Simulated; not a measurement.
# Structure search for YbAuS3

The calculation used DFT PBE, scalar-relativistic, plane waves, PAW. Settings: cutoff 420 eV, Γ-centred meshes spaced at most about 0.3 Å⁻¹, and about 0.25 Å⁻¹ or finer for metals (2π included), Gaussian smearing. Spin is collinear in cells that carry moments; the others ran without spin or lost their moments.

The zero of energy is the elements' standard structures at the same level; no fitted shifts are applied.

These are static total energies at zero pressure. Larger cells and other orderings weren't all tried, so the list isn't exhaustive. Spin–orbit coupling, which can matter for Au, is left out. In such compounds of Yb a zero gap at this level may well be an artefact, since no Hubbard U is applied. In P4mm an odd number of electrons in the primitive cell allows no gap without spin; a larger cell or a magnetic state could open one. The reference form of S is held partly by dispersion forces, which this level lacks. Another magnetic order may lie lower.

Invented guesses were relaxed alike, and ends that match in structure, energy and magnetic state were merged. ΔE counts from the first row. Coordination counts S atoms around Au and Yb (those within 1.25 times the shortest such distance or 1.15 times the sum of covalent radii; a plus sign parts nearer from farther groups; the shortest distance is added where it is long for a bond). The ends were matched against large subsets of the Crystallography Open Database and the Materials Project, so a missing match doesn't prove that a structure is unreported.

| # | reached from | type and space group | atoms | Å³/atom | coordination | ΔE (meV/atom) | gap on mesh (eV) | moments | in databases | checks |
| --- | --- | --- | --- | --- | --- | --- | --- | --- | --- | --- |
| 1 | NdSiPt3 type (P4mm) | P4mm (No. 99) | 5 | 21.3 | Yb 8, Au 1+4 | 0 | 0.00 | none | no match | imaginary modes on a 2×2×1 q mesh (to 146i cm⁻¹) |
| 2 | CdNi3N type (Pm-3m) | cubic perovskite, Pm-3m (No. 221) | 5 | 22.7 | Yb 12, Au 6 | 312 | 0.00 | parallel, 0.2 μB | no match | - |
| 3 | random cell | cubic perovskite, Pm-3m (No. 221) | 5 | 26.9 | Yb 6, Au 12 from 3.6 Å | 785 | 0.00 | parallel, 0.6 μB | no match | - |

The lowest: Space group P4mm (No. 99), tetragonal, a = 3.804 Å, c = 7.351 Å. Around Yb lie 8 S at 2.84–2.85 Å; S on a site of symmetry 2mm is surrounded by 4 S at 2.69 Å, 2 Au at 2.77 Å and 2 Yb at 2.85 Å; around S on a site of symmetry 4mm lie 1 Au at 2.31 Å and 4 Yb at 2.84 Å; Au has 1 S at 2.31 Å and 4 S at 2.77 Å. Its energy over the elements is −0.62 eV/atom. A negative formation energy is needed for stability but isn't enough: competing phases decide. An observed structure of this formula, if there is one, may be missing.

```
Yb S Au
1.0
     3.80395    0.00000    0.00000
     0.00000    3.80395    0.00000
     0.00000    0.00000    7.35124
Yb S Au
1 3 1
Direct
  0.50000 0.50000 0.52530
  0.50000 0.00000 0.23631
  0.00000 0.50000 0.23631
  0.00000 0.00000 0.64823
  0.00000 0.00000 0.96204
```

The second: Space group Pm-3m (No. 221), cubic, a = 4.841 Å. Around Yb lie 12 S at 3.42 Å; around S lie 2 Au at 2.42 Å, 4 Yb at 3.42 Å and 8 S at 3.42 Å; around Au lie 6 S at 2.42 Å. Counting S atoms around Au and Yb, the first has Yb 8, Au 1+4 and the second has Yb 12, Au 6. Cells relaxed within their symmetry can be saddle points.

Space group Pm-3m (No. 221). a = 4.841 Å, b = 4.841 Å, c = 4.841 Å, α = 90.00°, β = 90.00°, γ = 90.00°
| atom | site | symmetry | x | y | z |
| --- | --- | --- | --- | --- | --- |
| Yb | 1a | m-3m | 0.0000 | 0.0000 | 0.0000 |
| S | 3c | 4/mm.m | 0.0000 | 0.5000 | 0.5000 |
| Au | 1b | m-3m | 0.5000 | 0.5000 | 0.5000 |

Some types were kept out of the candidates beforehand, so the set may lack a known form.
